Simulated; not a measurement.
Level of theory: DFT PBE, scalar-relativistic, plane waves, PAW. Settings: cutoff 420 eV, Γ-centred meshes spaced at most about 0.3 Å⁻¹, and about 0.25 Å⁻¹ or finer for metals (2π included), Gaussian smearing. No spin polarisation.

These are static total energies at zero pressure.

Two forms of Nb2SiN2 were relaxed alike.

A.

```
CELL_PARAMETERS angstrom
3.47296 0.00000 0.00000
-1.73648 3.00767 0.00000
0.00000 0.00000 6.51899
ATOMIC_POSITIONS crystal
Nb 0.33333 0.66667 0.29650
Nb 0.66667 0.33333 0.70350
Si 0.00000 0.00000 0.00000
N 0.33333 0.66667 0.63081
N 0.66667 0.33333 0.36919
```

B.

```
CELL_PARAMETERS angstrom
1.78527 1.03073 6.26930
-1.78527 1.03073 6.26930
0.00000 -2.06146 6.26930
ATOMIC_POSITIONS crystal
Nb 0.08417 0.08417 0.08417
Nb 0.91583 0.91583 0.91583
Si 0.50000 0.50000 0.50000
N 0.60431 0.60431 0.60431
N 0.39569 0.39569 0.39569
```

**Question.** Which would you expect to be lower, and how large is the difference?

**Answer.** A is lower, by 0.32 eV/atom. A has space group P-3m1 (No. 164), 13.6 Å³/atom and no gap on its mesh; B has space group R-3m (No. 166), 13.8 Å³/atom and no gap. The shortest distance is 2.06 Å (Nb–N) in A and 1.96 Å (Si–N) in B. In A, Nb is surrounded by 4 N at 2.06–2.18 Å and 3 Si at 2.79 Å; around Si lie 6 Nb at 2.79 Å and 6 N at 3.13 Å; around N lie 4 Nb at 2.06–2.18 Å, 3 N at 2.63 Å and 3 Si at 3.13 Å. In B, Nb has 3 N at 2.10 Å and 3 Si at 2.58 Å; around Si lie 2 N at 1.96 Å and 6 Nb at 2.58 Å; N has 1 Si at 1.96 Å and 3 Nb at 2.10 Å. Both come from invented guesses.

Cells relaxed within their symmetry can be saddle points.
